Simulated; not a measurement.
Input

```yaml
crystal:
  lattice:
    - [0.0, 1.786775446, 1.786775446]
    - [1.786775446, 0.0, 1.786775446]
    - [1.786775446, 1.786775446, 0.0]
  atoms:
    - { symbol: Co, position: [0.0, 0.0, 0.0], spin: 1.722 }
hamiltonian:
  xc: blyp
  pseudopotentials:
    kind: paw
    paw:
      Co: "pseudopotentials/Co.paw"
basis:
  ecutwfc: 420
  fft_grid_basis: typed
kpoints:
  mp_grid: { grid: [25, 25, 25], shift: [0, 0, 0] }
magnetization:
  spin_polarized: true
scf:
  occupations: { method: fermi_dirac, width: 0.05 }
```

Terminal output

```
Engine: dft, aarch64-unknown-linux-gnu
Pseudopotentials: kind: paw
Pseudopotential: Co, paw, valence charge 17, recommended cutoff 420 eV (normal) 
Functional definition: BLYP
  parameter beta = 0.0042
  parameter a = 0.04918
  parameter b = 0.132
  parameter c = 0.2533
  parameter d = 0.349
  exchange = b88_x(beta = beta)
  correlation = lyp_c(a = a, b = b, c = c, d = d)
Crystal: 1 atoms, lattice volume = 11.409 Å³
Basis set: ecut = 420 eV, 229 PW (Γ), exchange–correlation on 36×36×36 points (8 copies of the dense FFT grid, shifted against one another)
Bands: 14, of which v1, the nominal top of the filled ones, is band 9 counted from 1 (8 counted from 0)
Symmetry: 48 space group operations
Space group: Fm-3m (ITA 225), of the structure as read, at distance tolerance 2.3e-5 Å
Magnetic group: BNS 225.116 (UNI 1618), of the structure as read, at distance tolerance 2.3e-5 Å
k-points: 455 of 15625
Non-local potential: Co, projectors of the file, l = 0: 3, l = 1: 2, l = 2: 3, l = 3: 1
PAW form: soft (Blöchl's): semilocal exchange-correlation on the pseudo side does not see the compensation charge
PAW frozen core: Co, regenerated for the run's functional, and the local potential with it (the file was generated under x = pbe(κ = 0.804, μ = 0.2195149727645171), c = pbe(β = 0.06672455060314922))
PAW one-centre angular grid: Co, 590 points (default); XC on 64 Gauss nodes
Initial density: superposition of atomic densities (chi_scale 0.1, normalization cell)
Starting moments: Σ|m| = 1.722 μB on 1 of 1 site
Initial wavefunctions: pseudopotential atomic-orbital guess
Functional: x = b88, c = lyp
SCF iter   1: F=—  HF=-5133.714781 eV  |F-HF|=—  |Δ(HF+E_count)|=         —  Δρ=1.09e-1 (↑6.35e-3 ↓1.09e-1)  dr2=7.71e-1  dr2_m=3.09e-1  M=1.785 μB ∫|m|=1.863 μB  β_m=0.30  ethr=3.10e-3  ⟨swp⟩=5.6  Hψ=63708  notcnv=0
Mixer restart at iter 1: flushing history
SCF iter   2: F=—  HF=-5133.476258 eV  |F-HF|=—  |Δ(HF+E_count)|=   2.39e-1  Δρ=6.06e-2 (↑6.06e-2 ↓2.14e-2)  dr2=9.77e-2  dr2_m=1.71e-1  M=1.762 μB ∫|m|=1.859 μB  β_m=0.31  ethr=3.10e-3  ⟨swp⟩=2.3  Hψ=27462  notcnv=0  defer=444
SCF iter   3: F=—  HF=-5133.800325 eV  |F-HF|=—  |Δ(HF+E_count)|=   3.24e-1  Δρ=3.08e-2 (↑3.08e-2 ↓2.28e-2)  dr2=7.20e-3  dr2_m=7.37e-2  M=1.741 μB ∫|m|=1.846 μB  β_m=0.51  ethr=5.74e-4  ⟨swp⟩=2.3  Hψ=23630  notcnv=0  defer=442
SCF iter   4: F=—  HF=-5134.207885 eV  |F-HF|=—  |Δ(HF+E_count)|=   4.08e-1  Δρ=9.74e-3 (↑8.31e-3 ↓9.74e-3)  dr2=2.42e-2  dr2_m=6.52e-4  M=1.681 μB ∫|m|=1.813 μB  β_m=0.76  ethr=4.23e-5  ⟨swp⟩=2.3  Hψ=26830  notcnv=0  defer=433
SCF iter   5: F=—  HF=-5134.247667 eV  |F-HF|=—  |Δ(HF+E_count)|=   3.98e-2  Δρ=5.36e-3 (↑4.16e-3 ↓5.36e-3)  dr2=6.02e-3  dr2_m=9.97e-5  M=1.657 μB ∫|m|=1.797 μB  β_m=0.87  ethr=4.23e-5  ⟨swp⟩=2.3  Hψ=24940  notcnv=0  defer=450
SCF iter   6: F=—  HF=-5134.250574 eV  |F-HF|=—  |Δ(HF+E_count)|=   2.91e-3  Δρ=5.57e-4 (↑4.51e-4 ↓5.57e-4)  dr2=7.34e-5  dr2_m=1.07e-6  M=1.650 μB ∫|m|=1.792 μB  β_m=0.90  ethr=3.54e-5  ⟨swp⟩=2.4  Hψ=23166  notcnv=0  defer=468
SCF iter   7: F=—  HF=-5134.250622 eV  |F-HF|=—  |Δ(HF+E_count)|=   4.90e-5  Δρ=7.77e-5 (↑4.20e-5 ↓7.77e-5)  dr2=9.95e-7  dr2_m=1.08e-7  M=1.649 μB ∫|m|=1.792 μB  β_m=0.95  ethr=4.32e-7  ⟨swp⟩=2.1  Hψ=19006  notcnv=0  defer=476
SCF iter   8: F=—  HF=-5134.250623 eV  |F-HF|=—  |Δ(HF+E_count)|=   5.91e-7  Δρ=2.91e-5 (↑2.91e-5 ↓2.82e-5)  dr2=1.29e-7  dr2_m=2.07e-9  M=1.649 μB ∫|m|=1.792 μB  β_m=0.87  ethr=5.86e-9  ⟨swp⟩=2.2  Hψ=17384  notcnv=0  defer=476
SCF iter   9: F=-5134.250623 eV  HF=-5134.250623 eV  |F-HF|=1.41e-8  |Δ(HF+E_count)|=   2.32e-8  Δρ=9.24e-6 (↑9.00e-6 ↓9.24e-6)  dr2=1.67e-8  dr2_m=2.97e-10  M=1.649 μB ∫|m|=1.792 μB  ethr=5.88e-10  ⟨swp⟩=1.0  Hψ=29293  notcnv=0
SCF 1 converged in 9 iterations: F = -5134.250623 eV  dr2 = 1.67e-8
SCF converged after 9 iterations
Magnetization: 1.6490 μB (9.3245 up, 7.6755 down)
Absolute magnetization: 1.7921 μB (∫|ρ↑−ρ↓|, with the PAW one-centre terms)
Spin contamination: 0.0268 ħ² per cell (⟨S²⟩ above its minimum at these occupations)
Per-site moments (μB) at R_I (Å): [(1.7144024136548337, 1.04233885331748)]
Free energy (F): -5134.250623 eV
Harris-Foulkes:  -5134.250623 eV  (|F-HF|=1.41e-8)
Internal energy: -5134.240167 eV  (E = F + TS)
E sigma→0 (E₀):  -5134.245395 eV
Entropy (-TS):   -0.010456 eV (-10.456 meV/atom)
Fermi energy:    18.126425 eV
--- Per-component energies (eV) ---
  E_band       = -252.701798
  E_kinetic    = 452.968376
  E_local      = -2908.129138  (includes V_loc(G=0)·N_el)
  E_nonlocal   = 454.081014
  E_hartree    = 1219.869573
  E_xc         = -156.987260
  E_vxc        = -201.879858  (∫ρ·V_xc dr)
  E_paw        = -1526.451372  (= ΣΔE_a)
  E_vpaw       = -489.472367  (= ΣTr[D̂ρ^β])
  E_aug_tail   = 0.000057  (compensation charges beyond the density's cutoff)
  E_ewald      = -2669.598508
  E_core_change = 0.007090  (= ΣΔE_core)
  E_smearing   = -0.010456  (= −TS)
  E_closure    = -0.000000  (closes the sum)
  Σ components = -5134.250623   (vs F -5134.250623, Δ=0.00e0)
```

Time and hardware: the run behind this took 6.1 s on 2 threads of Arm Neoverse V1. The host was shared, and the program was a development build.
